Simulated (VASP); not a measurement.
# ZnS (P6_3mc) in VASP: further runs

The runs below take ZnS through single point, with r2SCAN.

Program: VASP 6.6.1. These are calculated values, not measurements. Logs are shortened: lines on timing, memory, paths and dates and some standing lists are left out, and cuts for length are marked.

**Measured values to compare with.**

From a printed reference work, monograph, for a bulk crystal of ZnS at 4 K: band gap 3.911 eV (direct).

The results are compared with them further down.

## (1) The cell of the first run

The structure is hexagonal, space group P6_3mc (No. 186). Conventional cell: a = 3.862 Å, b = 3.862 Å, c = 6.071 Å, α = 90.00°, β = 90.00°, γ = 120.00°. Zn (site symmetry 3m) has 4 S at 2.34 Å within 3.1 Å. S (site symmetry 3m) has 4 Zn at 2.34 Å within 3.1 Å.

## (2) Single point, r2SCAN

File POSCAR:

```
ZnS
1.0
    3.8618133333      0.0000000000      0.0000000000
   -1.9309066667      3.3444286400      0.0000000000
    0.0000000000      0.0000000000      6.0710266620
Zn S
2 2
Direct
    0.3333333333      0.6666666667      0.0000000000
    0.6666666667      0.3333333333      0.5000000000
    0.3333333333      0.6666666667      0.3850000000
    0.6666666667      0.3333333333      0.8850000000
```

File INCAR.step1:

```
SYSTEM = ZnS
ALGO = Normal
EDIFF = 1E-5
ENCUT = 550
GGA = PE
GGA_COMPAT = .FALSE.
ISMEAR = 0
LASPH = .TRUE.
LCHARG = .FALSE.
LREAL = .FALSE.
LWAVE = .TRUE.
NBANDS = 26
NELM = 120
PREC = Accurate
SIGMA = 0.02
```

File INCAR.step2:

```
SYSTEM = ZnS
ALGO = Normal
EDIFF = 1E-6
ENCUT = 550
GGA_COMPAT = .FALSE.
ISIF = 2
ISMEAR = 0
ISTART = 1
LASPH = .TRUE.
LCHARG = .FALSE.
LMIXTAU = .TRUE.
LREAL = .FALSE.
LWAVE = .FALSE.
METAGGA = R2SCAN
NBANDS = 26
NELM = 120
PREC = Accurate
SIGMA = 0.02
```

File KPOINTS:

```
k-points
0
G
  6 6 4
  0 0 0
```

Potentials or basis: VASP PAW PBE potentials, release 64 (Zn, S).

Run with:

```
cat potpaw_PBE.64/Zn/POTCAR potpaw_PBE.64/S/POTCAR > POTCAR
cp INCAR.step1 INCAR
mpirun -np 1 vasp_std > vasp.out
cp INCAR.step2 INCAR
mpirun -np 1 vasp_std > vasp.out
```

OUTCAR:

```text
SYSTEM = ZnS
   EDIFF = 1E-6
   ENCUT = 550
   ISIF = 2
   ISMEAR = 0
   ISTART = 1
   LASPH = .TRUE.
   LREAL = .FALSE.
   METAGGA = R2SCAN
   NELM = 120
   PREC = Accurate

 ion  position               nearest neighbor table
   1  0.333  0.667  0.000-   4 2.34   4 2.34   4 2.34   3 2.34
   2  0.667  0.333  0.500-   3 2.34   3 2.34   3 2.34   4 2.34
   3  0.333  0.667  0.385-   2 2.34   2 2.34   2 2.34   1 2.34
   4  0.667  0.333  0.885-   1 2.34   1 2.34   1 2.34   2 2.34

  LATTYP: Found a hexagonal cell.
 ALAT       =     3.8618133333
 C/A-ratio  =     1.5720663165

  Lattice vectors:

 A1 = (   3.8618133333,   0.0000000000,   0.0000000000)
 A2 = (  -1.9309066667,   3.3444286400,   0.0000000000)
 A3 = (   0.0000000000,   0.0000000000,   6.0710266620)

Analysis of symmetry for initial positions (statically):
=====================================================================
 Subroutine PRICEL returns:
 Original cell was already a primitive cell.

 Routine SETGRP: Setting up the symmetry group for a
 hexagonal supercell.

 Subroutine GETGRP returns: Found 12 space group operations
 (whereof  6 operations were pure point group operations)
 out of a pool of 24 trial point group operations.

The static configuration has the point symmetry C_3v.
 The point group associated with its full space group is C_6v.

Analysis of symmetry for dynamics (positions and initial velocities):
=====================================================================
 Subroutine PRICEL returns:
 Original cell was already a primitive cell.

 Routine SETGRP: Setting up the symmetry group for a
 hexagonal supercell.

 Subroutine GETGRP returns: Found 12 space group operations
 (whereof  6 operations were pure point group operations)
 out of a pool of 24 trial point group operations.

The dynamic configuration has the point symmetry C_3v.
 The point group associated with its full space group is C_6v.

 Subroutine INISYM returns: Found 12 space group operations
 (whereof  6 operations are pure point group operations),
 and found     1 'primitive' translations

----------------------------------------------------------------------------------------

                                     Primitive cell

  volume of cell :      78.4107

  direct lattice vectors                    reciprocal lattice vectors
     3.861813333  0.000000000  0.000000000     0.258945711  0.149502368  0.000000000
    -1.930906667  3.344428640  0.000000000     0.000000000  0.299004735  0.000000000
     0.000000000  0.000000000  6.071026662     0.000000000  0.000000000  0.164716786

  length of vectors
     3.861813333  3.861813497  6.071026662     0.299004748  0.299004735  0.164716786

  position of ions in fractional coordinates (direct lattice)
     0.333333333  0.666666667  0.000000000
     0.666666667  0.333333333  0.500000000
     0.333333333  0.666666667  0.385000000
     0.666666667  0.333333333  0.885000000

  ion indices of the primitive-cell ions
   primitive index   ion index
                 1           1
                 2           2
                 3           3
                 4           4

----------------------------------------------------------------------------------------

 KPOINTS: k-points

Automatic generation of k-mesh.
 Grid dimensions read from file:
 generate k-points for:    6    6    4

 Generating k-lattice:

  Cartesian coordinates                     Fractional coordinates (reciprocal lattice)
     0.043157619  0.024917061  0.000000000     0.166666667 -0.000000000  0.000000000
     0.000000000  0.049834123  0.000000000     0.000000000  0.166666667  0.000000000
     0.000000000  0.000000000  0.041179197     0.000000000  0.000000000  0.250000000

  Length of vectors
     0.049834125  0.049834123  0.041179197

  Shift w.r.t. Gamma in fractional coordinates (k-lattice)
     0.000000000  0.000000000  0.000000000

 Subroutine IBZKPT returns following result:
 ===========================================

 Found     21 irreducible k-points:

 Following reciprocal coordinates:
            Coordinates               Weight
  0.000000  0.000000  0.000000      1.000000
  0.166667  0.000000  0.000000      6.000000
  0.333333  0.000000  0.000000      6.000000
  0.500000  0.000000  0.000000      3.000000
  0.166667  0.166667  0.000000      6.000000
  0.333333  0.166667  0.000000     12.000000
[... 13 lines left out ...]
  0.333333  0.166667  0.500000     12.000000
  0.333333  0.333333  0.500000      2.000000
   k-points           NKPTS =     21   k-points in BZ     NKDIM =     21   number of bands    NBANDS=     26
   number of dos      NEDOS =    301   number of ions     NIONS =      4
   total plane-waves  NPLWV =  43200
   dimension x,y,z NGX =    30 NGY =   30 NGZ =   48
   dimension x,y,z NGXF=    60 NGYF=   60 NGZF=   96
   ions per type =               2   2
   NGX,Y,Z   is equivalent  to a cutoff of  12.91, 12.91, 13.14 a.u.
   NGXF,Y,Z  is equivalent  to a cutoff of  25.83, 25.83, 26.29 a.u.
 SYSTEM =  ZnS
   PREC   = accura    normal or accurate (medium, high low for compatibility)
   ISTART =      1    job   : 0-new  1-cont  2-samecut
   ICHARG =      0    charge: 1-file 2-atom 10-const
   ISPIN  =      1    spin polarized calculation?
   LNONCOLLINEAR =      F non collinear calculations
   LSORBIT =      F    spin-orbit coupling
   LASPH  =      T    aspherical Exc in radial PAW
   ENCUT  =  550.0 eV  40.42 Ry    6.36 a.u.   7.38  7.38 11.61*2*pi/ulx,y,z
   NELM   =    120;   NELMIN=  2; NELMDL=  0     # of ELM steps
   EDIFF  = 0.1E-05   stopping-criterion for ELM
   LREAL  =      F    real-space projection
   EDIFFG = 0.1E-04   stopping-criterion for IOM
   NSW    =      0    number of steps for IOM
   IBRION =     -1    ionic relax: 0-MD 1-quasi-New 2-CG
   NFREE  =      0    steps in history (QN), initial steepest desc. (CG)
   ISIF   =      2    stress and relaxation
   ISYM   =      2    0-nonsym 1-usesym 2-fastsym
   POTIM  = 0.5000    time-step for ionic-motion
   TEBEG  =    0.0;   TEEND  =   0.0 temperature during run
   PSTRESS=    0.0 pullay stress
   NELECT =      36.0000    total number of electrons
   NUPDOWN=      -1.0000    fix difference up-down
   EMIN   =  10.00;   EMAX   =-10.00  energy-range for DOS
   EFERMI =   0.00;   METHOD = LEGACY
   ISMEAR =     0;   SIGMA  =   0.02  broadening in eV -4-tet -1-fermi 0-gaus
   EFERMI_NEDOS =   21; number of points for ismear=-14 and -15
   IALGO  =     38    algorithm
   IMIX   =      4    mixing-type and parameters
     AMIX     =   0.40;   BMIX     =  1.00
     AMIX_MAG =   1.60;   BMIX_MAG =  1.00
  volume/ion in A,a.u.               =      19.60       132.29
  Fermi-wavevector in a.u.,A,eV,Ry     =   1.262943  2.386617 21.701646  1.595026
  Thomas-Fermi vector in A             =   2.396326
   LORBIT       =      0    0 simple, 1 ext, 2 COOP (PROOUT), +10 PAW based schemes
   METAGGA = R2SCAN    functional components
   LHFCALC =     F    Hartree Fock is set to
   AEXX    =    0.0000 exact exchange contribution
   IVDW    =     0    specifies the selected vdW correction
   LEPSILON=     F    determine dielectric tensor
   LRPA    =     F    only Hartree local field effects (RPA)
 non-spin polarized calculation
 Gauss-broadening in eV      SIGMA  =   0.02
  energy-cutoff  :      550.00
  volume of cell :       78.41
 maximum number of plane-waves:      2352
 NGX is ok and might be reduce to    30

 number of electron      36.0000006 magnetization

 Free energy of the ion-electron system (eV)
  ---------------------------------------------------
  ext. energy  EPLUGINS =         0.00000000
  ---------------------------------------------------
  free energy    TOTEN  =       -37.68885225 eV

  energy without entropy =      -37.68885225  energy(sigma->0) =      -37.68885225

 E-fermi :   2.0694     XC(G=0): -10.3062

 val. band max:        1.9648079844   @ k =   0.0000   0.0000   0.0000
 cond. band min:       4.7211232846   @ k =   0.0000   0.0000   0.0000
 fundamental gap:      2.7563153002
 Fermi energy:         2.0694210553

 k-point     1 :       0.0000    0.0000    0.0000
  band No.  band energies     occupation
      1     -11.8330      2.00000
      2     -10.7912      2.00000
      3      -4.6129      2.00000
      4      -4.6129      2.00000
      5      -4.5766      2.00000
      6      -4.5327      2.00000
[... 18 lines left out ...]
     25      10.0144      0.00000
     26      12.0545      0.00000

 k-point     2 :       0.1667    0.0000    0.0000
  band No.  band energies     occupation
      1     -11.6516      2.00000
      2     -10.7040      2.00000
      3      -4.6252      2.00000
      4      -4.5720      2.00000
      5      -4.5406      2.00000
      6      -4.5010      2.00000
[... 18 lines left out ...]
     25      10.6835      0.00000
     26      10.8606      0.00000

 k-point     3 :       0.3333    0.0000    0.0000
  band No.  band energies     occupation
      1     -11.2146      2.00000
      2     -10.5593      2.00000
      3      -4.6053      2.00000
      4      -4.5028      2.00000
      5      -4.4718      2.00000
      6      -4.3702      2.00000
[... 18 lines left out ...]
     25      11.4052      0.00000
     26      12.2108      0.00000

 k-point     4 :       0.5000    0.0000    0.0000
  band No.  band energies     occupation
      1     -10.9093      2.00000
      2     -10.5476      2.00000
      3      -4.5866      2.00000
      4      -4.4774      2.00000
      5      -4.3170      2.00000
      6      -4.2908      2.00000
[... 18 lines left out ...]
     25      11.6752      0.00000
     26      13.8745      0.00000

 k-point     5 :       0.1667    0.1667    0.0000
  band No.  band energies     occupation
      1     -11.3387      2.00000
      2     -10.5879      2.00000
      3      -4.5849      2.00000
      4      -4.5412      2.00000
      5      -4.4761      2.00000
      6      -4.4496      2.00000
[... 18 lines left out ...]
     25      11.3579      0.00000
     26      11.5404      0.00000

 k-point     6 :       0.3333    0.1667    0.0000
  band No.  band energies     occupation
      1     -10.9228      2.00000
      2     -10.5396      2.00000
      3      -4.5490      2.00000
      4      -4.4826      2.00000
      5      -4.3418      2.00000
      6      -4.3121      2.00000
[... 340 lines left out ...]
 k-point    18 :       0.5000    0.0000    0.5000
  band No.  band energies     occupation
      1     -10.7148      2.00000
      2     -10.7148      2.00000
      3      -4.5881      2.00000
      4      -4.5881      2.00000
      5      -4.3858      2.00000
      6      -4.3858      2.00000
[... 18 lines left out ...]
     25      11.8200      0.00000
     26      11.8200      0.00000

 k-point    19 :       0.1667    0.1667    0.5000
  band No.  band energies     occupation
      1     -10.9764      2.00000
      2     -10.9764      2.00000
      3      -4.5797      2.00000
      4      -4.5797      2.00000
      5      -4.4832      2.00000
      6      -4.4832      2.00000
[... 18 lines left out ...]
     25      10.8536      0.00000
     26      10.8536      0.00000

 k-point    20 :       0.3333    0.1667    0.5000
  band No.  band energies     occupation
      1     -10.7188      2.00000
      2     -10.7188      2.00000
      3      -4.5349      2.00000
      4      -4.5349      2.00000
      5      -4.3934      2.00000
      6      -4.3934      2.00000
[... 18 lines left out ...]
     25      11.4542      0.00000
     26      11.4542      0.00000

 k-point    21 :       0.3333    0.3333    0.5000
  band No.  band energies     occupation
      1     -10.6306      2.00000
      2     -10.6306      2.00000
      3      -4.4660      2.00000
      4      -4.4660      2.00000
      5      -4.4017      2.00000
      6      -4.4017      2.00000
[... 18 lines left out ...]
     25      12.0921      0.00000
     26      12.0921      0.00000

------------------------ aborting loop because EDIFF is reached ----------------------------------------

  FORCE on cell =-STRESS in cart. coord.  units (eV):
  Direction    XX          YY          ZZ          XY          YZ          ZX
  --------------------------------------------------------------------------------------
  -------------------------------------------------------------------------------------
  Total       -0.5492304     -0.5492304      1.2020635      0.0000000      0.0000000      0.0000000
  in kB      -11.2225043    -11.2225055     24.5619384      0.0000000      0.0000000      0.0000000
  external PRESSURE =       0.7056429 kB  Pullay stress =       0.0000000 kB

 VOLUME and BASIS-vectors are now :
 -----------------------------------------------------------------------------
  energy-cutoff  :      550.00
  volume of cell :       78.41
      direct lattice vectors                 reciprocal lattice vectors
     3.861813333  0.000000000  0.000000000     0.258945711  0.149502368  0.000000000
    -1.930906667  3.344428640  0.000000000     0.000000000  0.299004735  0.000000000
     0.000000000  0.000000000  6.071026662     0.000000000  0.000000000  0.164716786

 POSITION                                       TOTAL-FORCE (eV/Angst)
 -----------------------------------------------------------------------------------
     -0.00000      2.22962      0.00000         0.000000      0.000000      0.102022
      1.93091      1.11481      3.03551        -0.000000     -0.000000      0.102022
     -0.00000      2.22962      2.33735         0.000000      0.000000     -0.102022
      1.93091      1.11481      5.37286         0.000000      0.000000     -0.102022
 -----------------------------------------------------------------------------------
    total drift:                               -0.000000     -0.000000      0.037800

  FREE ENERGIE OF THE ION-ELECTRON SYSTEM (eV)
  ---------------------------------------------------
  free  energy   TOTEN  =       -37.6888522460 eV

  energy  without entropy=      -37.6888522460  energy(sigma->0) =      -37.68885225
```

Run time: 3.3 min. Hardware: 1 thread of Intel Xeon 8481C, shared host; peak memory 0.22 GiB.

Results:

| Item | Value |
| --- | --- |
| Free energy | -37.6889 eV |
| Pressure | 0.1 GPa |
| Largest force | 0.102 eV/Å |
| Band gap on the k mesh | 2.76 eV |

Forces in eV/Å, atoms in the order of the input:
```
Zn   0.000  0.000  0.102
Zn   0.000  0.000  0.102
S    0.000  0.000 -0.102
S    0.000  0.000 -0.102
```

Stress tensor (GPa, compression positive):
```
-1.12  0.00  0.00
 0.00 -1.12  0.00
 0.00  0.00  2.46
```

Caveat: the PAW data sets were made with another functional, which shifts forces and pressure a little.

[end of part 1 of 2]
